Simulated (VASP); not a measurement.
Crystal: GaF.

```
CELL_PARAMETERS angstrom
0.00000 2.57696 2.57696
2.57696 0.00000 2.57696
2.57696 2.57696 0.00000
ATOMIC_POSITIONS crystal
Ga 0.25000 0.25000 0.25000
F 0.00000 0.00000 0.00000
```

The cell was built by a generator and needn't be a form met in nature.

- Program: VASP 6.6.1
- Task: relaxation of cell and atoms
- Functional: PBEsol
- Dispersion: D4
- Potentials or basis: VASP PAW PBE potentials, release 64 (Ga_d, F)
- Cutoff: 600 eV
- k mesh: 9 × 9 × 9
- Occupations: fermi-dirac, width 0.05 eV
- Spin: no spin polarisation

At the start: pressure 9.7 GPa; volume 17.11 Å³/atom.

**Question.** How do energy, volume and symmetry change on relaxing?

**Answer.** Over 7 steps the energy falls by 136.0 meV/atom and the volume is 21.36 Å³/atom (+24.8 %); space group F-43m (No. 216, to 0.05 Å).

Step by step:
```tsv
step	energy change (eV)	largest force (eV/Å)	pressure (GPa)	volume (Å³)
1	0.0000	0.0000	9.69	34.23
2	-0.2059	0.0000	5.17	39.61
3	-0.1563	0.0000	-4.21	49.47
4	-0.2620	0.0000	-1.89	44.32
5	-0.2719	0.0000	-0.27	42.92
6	-0.2720	0.0000	0.22	42.71
7	-0.2720	0.0000	0.13	42.72
```

Final structure:
```
CELL_PARAMETERS angstrom
0.00000 2.77453 2.77453
2.77453 0.00000 2.77453
2.77453 2.77453 0.00000
ATOMIC_POSITIONS crystal
Ga 0.25000 0.25000 0.25000
F 0.00000 0.00000 0.00000
```

Caveat: the volume moved by over 15 % at a fixed basis, so the end points are rough; the PAW data sets were made with another functional, which shifts forces and pressure a little.

Run time: the PBEsol+D4 cell relaxation behind this (2 atoms in its input) took 1.9 min on one MPI rank of AMD EPYC 7R13 (Zen 3). Command: `mpirun -np 1 vasp_std > vasp.out`. The host was shared, so the time is rough.
